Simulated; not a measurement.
**An added O started as a split pair with an O atom in cubic perovskite SrZrO3, 41 atoms, charge 0**

All numbers come from an electronic-structure code (PAW, plane waves, no spin–orbit coupling) at the single k point (¼, ¼, ¼) without its symmetry partners. The atoms were relaxed with PBEsol in a fixed cell; other functionals are single points on those atoms unless said otherwise. The valence top and gap of the host come from its small cell on a dense mesh, with the band extrema sought between the mesh points, lined up by the mean potential, PBEsol gap 3.31 eV, HSE06 gap 4.90 eV, r²SCAN gap 3.94 eV.

Cell: a = 8.260 Å, b = 8.260 Å, c = 8.260 Å, α = 90.00°, β = 90.00°, γ = 90.00°.

Nearest atoms after relaxation, from the placed atom (for vacancies from the middle of the vacant sites): O at 1.46 Å, Zr at 2.20 Å, Zr at 2.20 Å, Sr at 2.56 Å, O at 2.57 Å, O at 2.57 Å, Sr at 2.77 Å, O at 2.93 Å.

Chemical potentials μ are those of reference phases of the elements at zero temperature by the same functional (the usual solids, diamond for C, grey Sn, and the molecules H2, N2, O2, F2, Cl2, Br2 and S8).

```csv
functional,E(defect) − E(host) − Σ nμ + q·E_VBM (eV),monopole (eV),alignment (eV),formation energy at E_F = VBM (eV),moment (μB),"wall time, shared host"
PBEsol,-1.46,0.00,0.00,-1.46,0 (no spin),56 s on 7 threads of Neoverse-V2 (relaxation)
```

(1) Estimate the formation energy and moment that HSE06 gives on these atoms.

HSE06 one-electron levels near the gap (the ten most localised at most), from the host's valence top:

| level (eV) | spin | filling | atoms sharing it | element of the atom with most weight |
| --- | --- | --- | --- | --- |
| -0.19 | both | 2.00 | 8.0 | O |

r²SCAN one-electron levels near the gap (the ten most localised at most), from the host's valence top:

```tsv
level (eV)	spin	filling	atoms sharing it	element of the atom with most weight
-0.13	both	2.00	7.8	O
```

All elements are taken at their own reference at once; growth conditions shift these energies, within the limits that competing phases set.

The ideal cubic host may itself distort, and that gain is in these energies.

One k point and a cell of this size can leave errors of several tenths of an eV in such numbers.

Answers

(1) -0.81 eV at E_F = VBM, moment 0 (no spin). r²SCAN gives -1.18 eV.
